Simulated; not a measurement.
Theory: DFT PBE, scalar-relativistic, plane waves, PAW. All cells share a 420 eV cutoff and Γ-centred k meshes spaced at most about 0.3 Å⁻¹ (about 0.25 or finer for metals, 2π included). Collinear spin in cells that started with moments and kept them past the coarse steps, no spin elsewhere.

These are static total energies at zero pressure. All come from trial cells, and lower structures may exist.

Task: Order these relaxed structures of IrAu by energy, lowest first, with the energy over the lowest of them.
A.

```
Ir Au
1.0
     2.81764    0.00000    0.00000
    -1.40882    2.44015    0.00000
     0.00000    0.00000    9.35113
Ir Au
2 2
Direct
  0.33333 0.66667 0.25000
  0.66667 0.33333 0.75000
  0.00000 0.00000 0.00000
  0.00000 0.00000 0.50000
```

B.

```
Ir Au
1.0
     2.84871    0.00000    0.00000
     0.00000    2.84871    0.00000
     0.00000    0.00000    3.95846
Ir Au
1 1
Direct
  0.50000 0.50000 0.50000
  0.00000 0.00000 0.00000
```

C.

```
Ir Au
1.0
     2.71200    0.00000    0.00000
    -1.35600    2.34867    0.00000
     0.00000    0.00000    5.47488
Ir Au
1 1
Direct
  0.00000 0.00000 0.00000
  0.00000 0.00000 0.50000
```

D.

```
Ir Au
1.0
     1.41460    0.81672    4.62289
    -1.41460    0.81672    4.62289
     0.00000   -1.63344    4.62289
Ir Au
1 1
Direct
  0.00000 0.00000 0.00000
  0.50000 0.50000 0.50000
```

Result: D (0 meV/atom), A (32 meV/atom), B (139 meV/atom), C (200 meV/atom). Forms: D CuPt (L1_1) type, R-3m; A Ir and Au ordered on dhcp sites, P6_3/mmc; B CuAu (L1_0) type, P4/mmm; C P6/mmm. Counting all near atoms (those within 1.25 times the shortest distance at each site): D has Ir 12, Au 12; A has Ir 12, Au 12; B has Ir 12, Au 12; C has Ir 8, Au 8. Even the lowest lies +0.38 eV/atom against the elements.

These runs have no spin–orbit coupling, which can matter for Au and Ir. Cells relaxed within their symmetry can be saddle points. Some types were kept out of the candidates beforehand, so the set may lack a known form.

Time and hardware: 4 of the runs behind this (PBE cell relaxation; inputs of 2 to 4 atoms) took 57 s to 5.7 min of wall time each, on one thread of Arm Neoverse V1. Launch command: `dft run input.yaml --threads 1 --pin off --max-ram 2560MiB --backend cpu --events-out ev --progress --plain --runs-dir out`. The hosts were shared with other jobs. The program was a development build.
